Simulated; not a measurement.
An input:

```yaml
crystal:
  lattice:
    - [-3.4404267867, 3.4422315261, 1.3991432956]
    - [3.4422315261, -3.4404267867, 1.3991432956]
    - [1.822625415, 1.822625415, -1.3958379121]
  atoms:
    - { symbol: Ta, position: [0.9999894505, 1.05495e-05, 1.0] }
    - { symbol: Ta, position: [0.7500105495, 0.2499894505, 0.5] }
hamiltonian:
  xc: lda
  pseudopotentials:
    kind: paw_fr
    paw:
      Ta: "pseudopotentials/Ta.paw"
basis:
  ecutwfc: 420
  fft_grid_basis: typed
kpoints:
  mp_grid: { grid: [13, 13, 12], shift: [0, 0, 0] }
magnetization:
  noncollinear: true
  spin_orbit: true
scf:
  occupations: { method: fermi_dirac, width: 0.1 }
```

and its output:

```
Warning: the record states the generating functional pbe (its physics header spells it `PBE`), which answers neither for hamiltonian.xc's functional nor for the lda family's — results may be inconsistent (PPs are generated against a specific XC)
Engine: dft, aarch64-unknown-linux-gnu
Pseudopotentials: kind: paw_fr
Pseudopotential: Ta, paw_fr, valence charge 13, recommended cutoff 420 eV (normal) 
Functional definition: SPW92
  exchange = slater_x
  correlation = pw_c
non-collinear run that drives no moment, with spin-orbit: no starting moment large enough to seed its density (crystal.atoms[].spin), no starting occupations that ask for one, no magnetisation constraint and no magnetic field, so the semilocal B_xc is pinned to zero
Crystal: 2 atoms, lattice volume = 35.120 Å³
Basis set: ecut = 420 eV, 677 PW (Γ)
Bands: 34, of which v1, the nominal top of the filled ones, is band 26 counted from 1 (25 counted from 0)
Symmetry: 4 space group operations + 4 with time reversal
Magnetic group: BNS 15.86 (UNI 93), of the structure as read, at distance tolerance 3.3e-5 Å
k-points: 553 of 2028
Projection manifold: j_resolved (fully-relativistic pseudo-atomic orbitals)
Non-local potential: Ta, projectors of the file, l = 0: 3, l = 1: 4, l = 2: 4, l = 3: 2
PAW form: soft (Blöchl's): semilocal exchange-correlation on the pseudo side does not see the compensation charge
PAW frozen core: Ta, regenerated for the run's functional, and the local potential with it (the file was generated under x = pbe(κ = 0.804, μ = 0.2195149727645171), c = pbe(β = 0.06672455060314922))
PAW one-centre angular grid: Ta, 590 points (default); XC on 64 Gauss nodes
Initial density: superposition of atomic densities (chi_scale 0.1, normalization cell)
Initial wavefunctions: pseudopotential atomic-orbital guess
Functional: x = slater, c = lda
SCF iter   1: F=—  HF=-19408.442448 eV  |F-HF|=—  |Δ(HF+E_count)|=         —  Δρ=4.11e-2  dr2=4.82e-1  dr2_m=0.00e0 (ungated)  ethr=3.10e-3  |M|=0.00e0 ∫|m|=0.00e0 μB  |m|>n=0.0e0 m-floor=0.0e0 τ_xc=0.0e0  β_m=0.30  ⟨swp⟩=5.5  Hψ=44585  notcnv=0  defer=66
SCF iter   2: F=—  HF=-19408.368951 eV  |F-HF|=—  |Δ(HF+E_count)|=   7.35e-2  Δρ=3.10e-2  dr2=2.65e-1  dr2_m=0.00e0 (ungated)  ethr=1.85e-3  |M|=0.00e0 ∫|m|=0.00e0 μB  |m|>n=0.0e0 m-floor=0.0e0 τ_xc=0.0e0  β_m=0.65  ⟨swp⟩=1.0  Hψ=11626  notcnv=0  defer=106
SCF iter   3: F=—  HF=-19408.294061 eV  |F-HF|=—  |Δ(HF+E_count)|=   7.49e-2  Δρ=1.95e-3  dr2=9.73e-4  dr2_m=0.00e0 (ungated)  ethr=1.02e-3  |M|=0.00e0 ∫|m|=0.00e0 μB  |m|>n=0.0e0 m-floor=0.0e0 τ_xc=0.0e0  β_m=0.75  ⟨swp⟩=3.6  Hψ=18450  notcnv=0  defer=208
SCF iter   4: F=—  HF=-19408.293729 eV  |F-HF|=—  |Δ(HF+E_count)|=   3.32e-4  Δρ=4.17e-4  dr2=5.77e-5  dr2_m=0.00e0 (ungated)  ethr=3.74e-6  |M|=0.00e0 ∫|m|=0.00e0 μB  |m|>n=0.0e0 m-floor=0.0e0 τ_xc=0.0e0  β_m=0.73  ⟨swp⟩=2.8  Hψ=16067  notcnv=0  defer=208
SCF iter   5: F=—  HF=-19408.293686 eV  |F-HF|=—  |Δ(HF+E_count)|=   4.28e-5  Δρ=1.21e-4  dr2=2.04e-5  dr2_m=0.00e0 (ungated)  ethr=2.22e-7  |M|=0.00e0 ∫|m|=0.00e0 μB  |m|>n=0.0e0 m-floor=0.0e0 τ_xc=0.0e0  β_m=0.58  ⟨swp⟩=2.0  Hψ=16817  notcnv=0  defer=208
SCF iter   6: F=—  HF=-19408.293682 eV  |F-HF|=—  |Δ(HF+E_count)|=   3.54e-6  Δρ=6.68e-5  dr2=5.74e-6  dr2_m=0.00e0 (ungated)  ethr=7.83e-8  |M|=0.00e0 ∫|m|=0.00e0 μB  |m|>n=0.0e0 m-floor=0.0e0 τ_xc=0.0e0  β_m=0.46  ⟨swp⟩=2.1  Hψ=13849  notcnv=0  defer=208
SCF iter   7: F=—  HF=-19408.293681 eV  |F-HF|=—  |Δ(HF+E_count)|=   1.17e-6  Δρ=2.53e-5  dr2=6.74e-7  dr2_m=0.00e0 (ungated)  ethr=2.21e-8  |M|=0.00e0 ∫|m|=0.00e0 μB  |m|>n=0.0e0 m-floor=0.0e0 τ_xc=0.0e0  β_m=0.59  ⟨swp⟩=2.1  Hψ=11723  notcnv=0  defer=208
SCF iter   8: F=-19408.293681 eV  HF=-19408.293681 eV  |F-HF|=1.65e-8  |Δ(HF+E_count)|=   1.44e-7  Δρ=5.11e-6  dr2=1.98e-8  dr2_m=0.00e0 (ungated)  ethr=3.85e-10  |M|=0.00e0 ∫|m|=0.00e0 μB  |m|>n=0.0e0 m-floor=0.0e0 τ_xc=0.0e0  ⟨swp⟩=3.0  Hψ=21279  notcnv=0
SCF 1 converged in 8 iterations: F = -19408.293681 eV  dr2 = 1.98e-8
SCF converged after 8 iterations
Magnetization: |M| = 0.0000 μB,  M = (+0.0000, +0.0000, +0.0000) μB
Absolute magnetization: 0.0000 μB (∫|m|)
  site 0: m = (+0.0000, +0.0000, +0.0000) μB, |m| = 0.0000 μB  (R = 1.15 Å)
  site 1: m = (+0.0000, +0.0000, +0.0000) μB, |m| = 0.0000 μB  (R = 1.15 Å)
Free energy (F): -19408.293681 eV
Harris-Foulkes:  -19408.293681 eV  (|F-HF|=1.65e-8)
Internal energy: -19408.220965 eV  (E = F + TS)
E sigma→0 (E₀):  -19408.257323 eV
Entropy (-TS):   -0.072716 eV (-36.358 meV/atom)
Fermi energy:    19.036518 eV
--- Per-component energies (eV) ---
  E_band       = -205.859289
  E_kinetic    = 734.678337
  E_local      = -1085.955826  (includes V_loc(G=0)·N_el)
  E_nonlocal   = 35.472940
  E_hartree    = 377.109515
  E_xc         = -433.672770
  E_vxc        = -408.524995  (∫ρ·V_xc dr)
  E_paw        = -16335.333539  (= ΣΔE_a)
  E_vpaw       = -235.748733  (= ΣTr[D̂ρ^β])
  E_aug_tail   = 0.000270  (compensation charges beyond the density's cutoff)
  E_ewald      = -2701.057898
  E_core_change = 0.538005  (= ΣΔE_core)
  E_smearing   = -0.072716  (= −TS)
  E_closure    = 0.000000  (closes the sum)
  Σ components = -19408.293681   (vs F -19408.293681, Δ=0.00e0)
```

Command:

```sh
dft run input.yaml --threads 2 --pin off --max-ram 5120MiB --backend cpu --events-out ev --progress --plain --runs-dir out
```

On 2 threads of Arm Neoverse V1 (shared host) this took about 44 s of wall time and 87 s of CPU time.
